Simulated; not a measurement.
An input:

```yaml
crystal:
  lattice:
    - [-1.3807996972, 1.3807996972, 1.3807996972]
    - [1.3807996972, -1.3807996972, 1.3807996972]
    - [1.3807996972, 1.3807996972, -1.3807996972]
  atoms:
    - { symbol: Fe, position: [0.0, 0.0, 0.0] }
hamiltonian:
  xc: pbe
  pseudopotentials:
    kind: paw
    paw:
      Fe: "pseudopotentials/Fe.paw"
basis:
  ecutwfc: 300
  fft_grid_basis: typed
kpoints:
  mp_grid: { grid: [16, 16, 16], shift: [0, 0, 0] }
magnetization:
  spin_polarized: false
scf:
  occupations: { method: fermi_dirac, width: 0.1 }
  lower_state_search: "off"
output:
  stress: true
```

and its output:

```
Warning: basis.ecutwfc = 300 eV is below the records' recommended 420 eV, and the density's cutoff is lower with it unless basis.ecutrho_ratio is high enough to keep the records' density cutoff: compare with a run at a higher cutoff
Engine: dft, x86_64-unknown-linux-gnu
Pseudopotentials: kind: paw
Pseudopotential: Fe, paw, valence charge 16, recommended cutoff 420 eV (normal) 
Functional definition: PBE
  parameter kappa = 0.804
  parameter beta = 0.06672455060314922
  exchange = pbe_x(kappa = kappa, mu = beta*pi^2/3)
  correlation = pbe_c(beta = beta)
Crystal: 1 atoms, lattice volume = 10.531 Å³
Basis set: ecut = 300 eV, 135 PW (Γ)
Bands: 12, of which v1, the nominal top of the filled ones, is band 8 counted from 1 (7 counted from 0)
Symmetry: 48 space group operations
Space group: Im-3m (ITA 229), of the structure as read, at distance tolerance 2.2e-5 Å
k-points: 145 of 4096
Non-local potential: Fe, projectors of the file, l = 0: 3, l = 1: 2, l = 2: 3, l = 3: 1
PAW form: soft (Blöchl's): semilocal exchange-correlation on the pseudo side does not see the compensation charge
PAW one-centre angular grid: Fe, 590 points (default); XC on 64 Gauss nodes
Initial density: superposition of atomic densities (neutral atoms: chi_scale 0, normalization atom), corrected by the library's trained network
Initial wavefunctions: pseudopotential atomic-orbital guess
Functional: x = pbe(κ = 0.804, μ = 0.2195149727645171), c = pbe(β = 0.06672455060314922)
SCF iter   1: F=—  HF=-4479.650147 eV  |F-HF|=—  |Δ(HF+E_count)|=         —  Δρ=6.49e-3  dr2=9.39e-4  ethr=1.77e-3  ⟨swp⟩=4.3  Hψ=8425  notcnv=0
SCF iter   2: F=—  HF=-4479.639148 eV  |F-HF|=—  |Δ(HF+E_count)|=   1.10e-2  Δρ=7.85e-3  dr2=3.98e-3  ethr=5.87e-6  ⟨swp⟩=2.0  Hψ=4461  notcnv=0
SCF iter   3: F=—  HF=-4479.637321 eV  |F-HF|=—  |Δ(HF+E_count)|=   1.83e-3  Δρ=4.24e-3  dr2=1.17e-3  ethr=5.87e-6  ⟨swp⟩=2.7  Hψ=2980  notcnv=0
SCF iter   4: F=—  HF=-4479.636996 eV  |F-HF|=—  |Δ(HF+E_count)|=   3.24e-4  Δρ=1.99e-4  dr2=1.92e-6  ethr=5.87e-6  ⟨swp⟩=2.3  Hψ=2602  notcnv=0
SCF iter   5: F=—  HF=-4479.636996 eV  |F-HF|=—  |Δ(HF+E_count)|=   3.54e-7  Δρ=1.04e-5  dr2=5.62e-9  ethr=1.20e-8  ⟨swp⟩=2.0  Hψ=2433  notcnv=0
SCF iter   6: F=-4479.636996 eV  HF=-4479.636996 eV  |F-HF|=1.82e-12  |Δ(HF+E_count)|=   2.14e-9  Δρ=9.88e-7  dr2=5.27e-11  ethr=3.51e-11  ⟨swp⟩=1.9  Hψ=5331  notcnv=0
SCF 1 converged in 6 iterations: F = -4479.636996 eV  dr2 = 5.27e-11
SCF converged after 6 iterations
Free energy (F): -4479.636996 eV
Harris-Foulkes:  -4479.636996 eV  (|F-HF|=1.82e-12)
Internal energy: -4479.530528 eV  (E = F + TS)
E sigma→0 (E₀):  -4479.583762 eV
Entropy (-TS):   -0.106468 eV (-106.468 meV/atom)
Fermi energy:    20.360197 eV
--- Per-component energies (eV) ---
  E_band       = -187.889484
  E_kinetic    = 354.473705
  E_local      = -1975.315280  (includes V_loc(G=0)·N_el)
  E_nonlocal   = 223.991448
  E_hartree    = 836.660219
  E_xc         = -118.639800
  E_vxc        = -152.839453  (∫ρ·V_xc dr)
  E_paw        = -1371.796640  (= ΣΔE_a)
  E_vpaw       = -311.524228  (= ΣTr[D̂ρ^β])
  E_aug_tail   = 0.003490  (compensation charges beyond the density's cutoff)
  E_ewald      = -2428.907670
  E_smearing   = -0.106468  (= −TS)
  E_closure    = 0.000000  (closes the sum)
  Σ components = -4479.636996   (vs F -4479.636996, Δ=0.00e0)
--- Stress (GPa, compression-positive) ---
        6.530587      -0.000000       0.000000
        0.000000       6.530587      -0.000000
       -0.000000      -0.000000       6.530587
  P = ⅓ Tr σ = 6.5306 GPa (65.306 kbar)
```

Command:

```sh
dft run input.yaml --threads 1 --pin off --max-ram 3584MiB --backend cpu --events-out ev --progress --plain --runs-dir out
```

On 1 thread of Intel(R) Xeon(R) Platinum 8259CL CPU @ 2.50GHz (Skylake/Cascade Lake) (shared host) this took about 1.6 s of wall time and 1.6 s of CPU time.
